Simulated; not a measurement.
Level of theory: DFT PBE, scalar-relativistic, plane waves, PAW. Settings: cutoff 420 eV, Γ-centred meshes spaced at most about 0.3 Å⁻¹ (2π included), Gaussian smearing. No spin polarisation.

Each guess is relaxed in cell and atoms at zero pressure, on a coarse mesh first where it starts far from rest and then on a converged one. The steps can't lower the symmetry of the start, but it can rise. Energies are static (0 K, no zero-point motion).

Two unrelaxed guesses for SnPb₂O₃:

A.

```
Sn Pb O
1.0
     3.90251    0.00000    0.00000
     0.00000    3.90251    0.00000
     0.00000    0.00000   15.39672
Sn Pb O
2 4 6
Direct
  0.50000 0.50000 0.07532
  0.50000 0.50000 0.40866
  0.50000 0.50000 0.74199
  0.00000 0.00000 0.25801
  0.00000 0.00000 0.59134
  0.00000 0.00000 0.92468
  0.50000 0.00000 0.00000
  0.50000 0.00000 0.33333
  0.50000 0.00000 0.66667
  0.00000 0.50000 0.00000
  0.00000 0.50000 0.33333
  0.00000 0.50000 0.66667
```

B.

```
Sn Pb O
1.0
     3.77566    0.00000    0.00000
     0.00000    3.77566    0.00000
     0.00000    0.00000    8.31814
Sn Pb O
1 2 3
Direct
  0.00000 0.00000 0.00000
  0.00000 0.50000 0.73150
  0.50000 0.00000 0.26850
  0.00000 0.50000 0.38350
  0.50000 0.00000 0.61650
  0.50000 0.50000 0.00000
```

Question: Where do they end, and which end is lower?

Answer: A ends lower, by 268 meV/atom. A: P4mm at 19.5 Å³/atom → P4mm at 21.3 Å³/atom; B: P-4m2 at 19.8 Å³/atom → P-4m2 at 19.6 Å³/atom. Counting O atoms around Pb and Sn (those within 1.25 times the shortest such distance or 1.15 times the sum of covalent radii, 1.27 where that leaves under three; a plus sign parts nearer from farther groups; the shortest distance is added where it exceeds 1.18 times the sum of covalent radii), the end of A has Sn 4, Pb 4 and the end of B has Sn 4 from 2.5 Å, Pb 1+4. End of A. Conventional cell: a = 3.984 Å, c = 16.131 Å. Sn on its first site is surrounded by 4 O at 2.26 Å; around Pb on its first site lie 4 O at 2.32 Å; O on its first site is surrounded by 2 Sn at 2.26 Å, 2 Pb at 2.36 Å and 4 O at 2.82 Å; 6 more sites not described. End of B. Conventional cell: a = 3.467 Å, c = 9.770 Å. Sn is surrounded by 4 O at 2.45 Å; around Pb lie 1 O at 2.28 Å and 4 O at 2.52 Å; around O on a site of symmetry 2mm lie 1 Pb at 2.28 Å and 4 Pb at 2.52 Å; 1 more site not described.

Ends held by symmetry can be saddle points. Weakly bound directions are ill-defined at this level, which has no dispersion term (P4mm, P-4m2), and this can change margins and order among such cells. Spin–orbit coupling, which can matter for Pb, is left out.
